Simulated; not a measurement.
An input:

```yaml
crystal:
  lattice:
    - [2.6581153434, 0.0, 0.0]
    - [-1.3290576717, 2.3019954136, 0.0]
    - [0.0, 0.0, 9.9402089752]
  atoms:
    - { symbol: Zn, position: [1.0, 1.0, 1.0] }
    - { symbol: Zn, position: [1.0, 1.0, 0.5] }
    - { symbol: Zn, position: [0.3333333333, 0.6666666667, 0.25] }
    - { symbol: Zn, position: [0.6666666667, 0.3333333333, 0.75] }
hamiltonian:
  xc: pbe
  pseudopotentials:
    kind: paw
    paw:
      Zn: "pseudopotentials/Zn.paw"
basis:
  ecutwfc: 420
  fft_grid_basis: typed
kpoints:
  mp_grid: { grid: [18, 18, 5], shift: [0, 0, 0] }
magnetization:
  spin_polarized: false
scf:
  occupations: { method: fermi_dirac, width: 0.1 }
output:
  stress: true
```

Terminal output

```
Engine: dft, x86_64-unknown-linux-gnu
Pseudopotentials: kind: paw
Pseudopotential: Zn, paw, valence charge 12, recommended cutoff 420 eV (normal) 
Functional definition: PBE
  parameter kappa = 0.804
  parameter beta = 0.06672455060314922
  exchange = pbe_x(kappa = kappa, mu = beta*pi^2/3)
  correlation = pbe_c(beta = beta)
Crystal: 4 atoms, lattice volume = 60.824 Å³
Basis set: ecut = 420 eV, 1227 PW (Γ)
Bands: 28, of which v1, the nominal top of the filled ones, is band 24 counted from 1 (23 counted from 0)
Symmetry: 24 space group operations
Space group: P63/mmc (ITA 194), of the structure as read, at distance tolerance 3.9e-5 Å
k-points: 111 of 1620
Non-local potential: Zn, projectors of the file, l = 0: 2, l = 1: 2, l = 2: 3, l = 3: 1
PAW form: soft (Blöchl's): semilocal exchange-correlation on the pseudo side does not see the compensation charge
PAW one-centre angular grid: Zn, 590 points (default); XC on 64 Gauss nodes
Initial density: superposition of atomic densities (neutral atoms: chi_scale 0, normalization atom), corrected by the library's trained network
Initial wavefunctions: pseudopotential atomic-orbital guess
Functional: x = pbe(κ = 0.804, μ = 0.2195149727645171), c = pbe(β = 0.06672455060314922)
SCF iter   1: F=—  HF=-13276.104394 eV  |F-HF|=—  |Δ(HF+E_count)|=         —  Δρ=1.14e-3  dr2=5.83e-4  ethr=1.77e-3  ⟨swp⟩=5.5  Hψ=12680  notcnv=0
SCF iter   2: F=—  HF=-13276.104944 eV  |F-HF|=—  |Δ(HF+E_count)|=   5.49e-4  Δρ=7.20e-4  dr2=2.80e-4  ethr=1.21e-6  ⟨swp⟩=2.4  Hψ=6923  notcnv=0
SCF iter   3: F=—  HF=-13276.104984 eV  |F-HF|=—  |Δ(HF+E_count)|=   4.04e-5  Δρ=4.54e-4  dr2=1.14e-4  ethr=5.84e-7  ⟨swp⟩=2.0  Hψ=5797  notcnv=0
SCF iter   4: F=—  HF=-13276.104973 eV  |F-HF|=—  |Δ(HF+E_count)|=   1.15e-5  Δρ=2.14e-4  dr2=3.07e-5  ethr=2.37e-7  ⟨swp⟩=2.0  Hψ=5559  notcnv=0
SCF iter   5: F=—  HF=-13276.104963 eV  |F-HF|=—  |Δ(HF+E_count)|=   9.15e-6  Δρ=6.84e-5  dr2=1.88e-6  ethr=6.40e-8  ⟨swp⟩=2.0  Hψ=5569  notcnv=0
SCF iter   6: F=—  HF=-13276.104963 eV  |F-HF|=—  |Δ(HF+E_count)|=   1.99e-7  Δρ=1.89e-5  dr2=1.10e-7  ethr=3.92e-9  ⟨swp⟩=2.0  Hψ=5475  notcnv=0
SCF iter   7: F=-13276.104963 eV  HF=-13276.104963 eV  |F-HF|=4.90e-8  |Δ(HF+E_count)|=   6.87e-8  Δρ=1.20e-5  dr2=4.81e-8  ethr=2.08e-10  ⟨swp⟩=4.7  Hψ=12610  notcnv=0
SCF 1 converged in 7 iterations: F = -13276.104963 eV  dr2 = 4.81e-8
SCF converged after 7 iterations
Free energy (F): -13276.104963 eV
Harris-Foulkes:  -13276.104963 eV  (|F-HF|=4.90e-8)
Internal energy: -13276.077162 eV  (E = F + TS)
E sigma→0 (E₀):  -13276.091063 eV
Entropy (-TS):   -0.027801 eV (-6.950 meV/atom)
Fermi energy:    11.081747 eV
--- Per-component energies (eV) ---
  E_band       = 195.109049
  E_kinetic    = 523.978752
  E_local      = -6149.518152  (includes V_loc(G=0)·N_el)
  E_nonlocal   = 2441.808525
  E_hartree    = 2577.854462
  E_xc         = -550.963152
  E_vxc        = -210.605787  (∫ρ·V_xc dr)
  E_paw        = -7298.803369  (= ΣΔE_a)
  E_vpaw       = -1566.283837  (= ΣTr[D̂ρ^β])
  E_aug_tail   = -0.001494  (compensation charges beyond the density's cutoff)
  E_ewald      = -4820.432734
  E_smearing   = -0.027801  (= −TS)
  E_closure    = 0.000000  (closes the sum)
  Σ components = -13276.104963   (vs F -13276.104963, Δ=0.00e0)
--- Stress (GPa, compression-positive) ---
       -0.705472      -0.000000       0.000000
       -0.000000      -0.705472      -0.000000
        0.000000      -0.000000       1.575195
  P = ⅓ Tr σ = 0.0547 GPa (0.547 kbar)
```

Time and hardware: the PBE equation of state behind this (4 atoms in its input) took 14 s of wall time on one thread (processor not recorded). The program was a development build.
